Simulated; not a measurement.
# Calculated with an electronic-structure code: BeB4Ru2, single run

The input file (plane waves):

```yaml
crystal:
  lattice:
    - [4.817112, -0.027839, -0.103959]
    - [-0.017171, 2.952377, 0.062149]
    - [-0.09053, 0.087746, 4.375293]
  atoms:
    - { symbol: B, position: [0.069332, 0.220884, 0.615231] }
    - { symbol: B, position: [0.434555, 0.240528, 0.644653] }
    - { symbol: B, position: [0.558754, 0.759567, 0.33592] }
    - { symbol: B, position: [0.954256, 0.76406, 0.382289] }
    - { symbol: Ru, position: [0.251744, 0.229669, 0.150621] }
    - { symbol: Ru, position: [0.758178, 0.756837, 0.876117] }
    - { symbol: Be, position: [0.727867, 0.238026, 0.321025] }
kpoints:
  mp_grid: { grid: [4, 6, 4], shift: [0.5, 0.5, 0.5] }
magnetization:
  spin_polarized: false
scf:
  occupations: { method: fermi_dirac }
  max_iter: "yes please"
hamiltonian:
  pseudopotentials: { kind: paw }
  xc: pbe
basis:
  ecutwfc: 420
output:
  forces: true
  stress: true
  eigenvalues: true
```

Launch command:

```bash
dft run input.yaml --threads 1 --pin off --max-ram 2560MiB --backend cpu --events-out ev --progress --plain --runs-dir out
```

Origin of the cell: a cell with a point defect, so it need not be a known compound.

Output:

```
Error: YAML parse error: error: line 20 column 13: invalid u64
  --> <input>:20:13
   |
18 | scf:
19 |   occupations: { method: fermi_dirac }
20 |   max_iter: "yes please"
   |             ^ invalid u64
21 | hamiltonian:
22 |   pseudopotentials: { kind: paw }
   |
```

Question: Why did it fail?

Answer: It holds a value of the wrong type: `scf.max_iter` typed as "yes please". The program refused the input.

Timing: the run behind this (7 atoms in its input) lasted 0.02 s of wall time on one thread of Arm Neoverse V2. The host was shared, and the program was a development build.
